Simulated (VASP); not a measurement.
Here is a VASP 6.6.1 calculation.

File INCAR:

```
  PREC = Normal
  ENCUT = 520
  EDIFF = 1E-4
  ISMEAR = 0
  SIGMA = 0.15
  LREAL = F
  LASPH = T
  NELM = 60
  ALGO = Fast
  ISIF = 3
  LWAVE = F
  LCHARG = F
  GGA = PE
  IBRION = 2
  NSW = 24
  EDIFFG = -0.08
```

Contents of KPOINTS:

```
regular mesh
0
Gamma
  9 9 4
```

File POSCAR:

```
ZrH
1.0
    2.5901711100      0.0000000000      0.0000000000
   -1.2950855600      2.2431539800      0.0000000000
    0.0000000000      0.0000000000      5.0979951100
Zr H
1 1
Direct
    0.0000000000      0.0000000000      0.0000000000
    0.3333333300      0.6666666700      0.5000000000
```

Potentials or basis: VASP PAW PBE potentials, release 64 (Zr_sv, H).

The run is started by

```console
$ cat potpaw_PBE.64/Zr_sv/POTCAR potpaw_PBE.64/H/POTCAR > POTCAR
$ mpirun -np 1 vasp_std > vasp.out
```

Task: Predict the band gap on the k mesh.

Result: None (metal or under the smearing width).

Task: Predict the relaxed cell.

Result: a = 3.129 Å, b = 3.129 Å, c = 2.930 Å, α = 90.00°, β = 90.00°, γ = 120.00°.

The path:
```tsv
step	energy change (eV)	largest force (eV/Å)	pressure (GPa)	volume (Å³)
1	0.0000	0.0000	16.76	29.62
2	-1.7371	0.0000	-9.99	35.62
3	-1.7782	0.0000	-12.03	36.30
4	-2.4656	0.0000	-9.31	30.71
5	-3.1597	0.0000	12.95	22.23
6	-3.1741	0.0000	-1.49	25.31
7	-3.2417	0.0000	2.87	23.94
8	-3.2420	0.0000	4.54	23.70
9	-3.2343	0.0000	1.54	24.16
10	-3.2531	0.0000	2.95	23.90
11	-3.2529	0.0000	3.09	23.92
12	-3.2592	0.0000	-0.48	24.84
```

Caveat: the volume moved by over 15 % at a fixed basis, so the end points are rough; the relaxation stopped at a loose force limit of 0.08 eV/Å, so its end isn't a converged minimum.

The PBE cell relaxation behind this (2 atoms in its input) needed 23 s on one MPI rank of Intel Xeon 6975P-C (Granite Rapids). The host was shared, so the time is rough.
